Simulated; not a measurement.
Crystal: CuO.

```
Cu O
1.0
     2.55255    0.00000    0.00000
     0.00000    2.55255    0.00000
     0.00000    0.00000    2.55255
Cu O
1 1
Direct
  0.00000 0.00000 0.00000
  0.50000 0.50000 0.50000
```

Measurements of this composition are mostly on another form, of space group No. 15.

```yaml
Program: an electronic-structure code
Task: single point
Functional: PBE
Potentials_or_basis: built-in PAW
Cutoff: "420 eV (not typed: the program's choice for these potentials)"
k_mesh: 10 × 10 × 10
Occupations: fermi-dirac, width 0.05 eV
Spin: no spin polarisation
```

On this cell: pressure 20.8 GPa; largest force zero by symmetry; band gap on the k mesh none (metal or under the smearing width).

The same run follows on a disturbed copy (atoms moved at random, drawn with an rms of 0.05 Å):

```
Cu O
1.0
     2.55255    0.00000    0.00000
     0.00000    2.55255    0.00000
     0.00000    0.00000    2.55255
Cu O
1 1
Direct
  0.01289 0.00275 0.99633
  0.48376 0.50227 0.50036
```

Q: What does the disturbed cell give?

A: The energy (extrapolated to zero smearing) moves by +3.6 meV/atom; pressure 21.4 GPa; largest force 0.182 eV/Å; band gap on the k mesh none (metal or under the smearing width).

Forces on the atoms (eV/Å):
```
Cu  -0.180 -0.003  0.027
O    0.180  0.003 -0.027
```

Stress tensor (GPa, compression positive):
```
21.23  0.00 -0.04
 0.00 21.44  0.00
-0.04  0.00 21.44
```

Caveats: an odd number of electrons without spin polarisation forces a metal; a magnetic or distorted state may lie lower; the run has no spin polarisation; semilocal functionals often make such compounds metallic where correlation or magnetic order opens a gap, which also shifts bond lengths; so large a pressure means that the cell lies far from this level's equilibrium, or that cutoff or potentials fall short (some runs).

Of two timed runs behind this (PBE single point; inputs of 2 atoms), the shorter took 0.73 s of wall time and the longer 7.5 s, on 2 threads of Intel Xeon Platinum 8488C (Sapphire Rapids). Launch command: `dft run input.yaml --threads 2 --pin off --max-ram 5120MiB --backend cpu --events-out ev --progress --plain --runs-dir out`. The hosts were shared with other jobs. The program was a development build.
